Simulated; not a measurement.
Computed with DFT PBE, scalar-relativistic, plane waves, PAW. All cells share a 420 eV cutoff and Γ-centred k meshes spaced at most about 0.3 Å⁻¹ (about 0.25 or finer for metals, 2π included). No spin polarisation.

Each guess is relaxed in cell and atoms at zero pressure, on a coarse mesh first where it starts far from rest and then on a converged one. The steps can't lower the symmetry of the start, but it can rise. Energies are static (0 K, no zero-point motion).

Two unrelaxed guesses for BaY2Si2:

A.

```
Ba Y Si
1.0
     4.80114    0.00000    0.00000
    -2.40057    4.15791    0.00000
     0.00000    0.00000    6.29478
Ba Y Si
1 2 2
Direct
  0.00000 0.00000 0.71449
  0.33333 0.66667 0.33792
  0.66667 0.33333 0.33792
  0.33333 0.66667 0.78790
  0.66667 0.33333 0.78790
```

B.

```
Ba Y Si
1.0
    -2.19144    2.19144    5.84235
     2.19144   -2.19144    5.84235
     2.19144    2.19144   -5.84235
Ba Y Si
1 2 2
Cartesian
  0.0000 0.0000 0.0000
  0.0000 2.1914 2.9212
  2.1914 0.0000 2.9212
  0.0000 0.0000 4.3818
  0.0000 0.0000 7.3029
```

Question: Which guess leads to the lower structure, and by how much?

Answer: B ends lower, by 0.77 eV/atom. A: P6mm at 25.1 Å³/atom → P6/mmm at 33.6 Å³/atom; B: I4/mmm at 22.4 Å³/atom → I4/mmm (ThCr2Si2 type) at 28.7 Å³/atom. Counting Si atoms around Ba and Y (those within 1.25 times the shortest such distance or 1.15 times the sum of covalent radii, 1.27 where that leaves under three), the end of A has Ba 6, Y 2 and the end of B has Ba 8, Y 4. End of A. Conventional cell: a = 5.821 Å, c = 5.718 Å. Ba has 6 Si at 3.36 Å and 12 Y at 4.41 Å; Y is surrounded by 2 Si at 2.86 Å, 3 Y at 3.36 Å, 6 Si at 4.41 Å and 6 Ba at 4.41 Å; around Si lie 2 Y at 2.86 Å, 3 Si at 3.36 Å and 3 Ba at 3.36 Å. End of B. Conventional cell: a = 4.836 Å, c = 12.269 Å. Ba is surrounded by 8 Si at 3.66 Å and 8 Y at 3.91 Å; Y is surrounded by 4 Si at 2.98 Å, 4 Y at 3.42 Å and 4 Ba at 3.91 Å; around Si lie 1 Si at 2.64 Å, 4 Y at 2.98 Å and 4 Ba at 3.66 Å.

Ends held by symmetry can be saddle points.
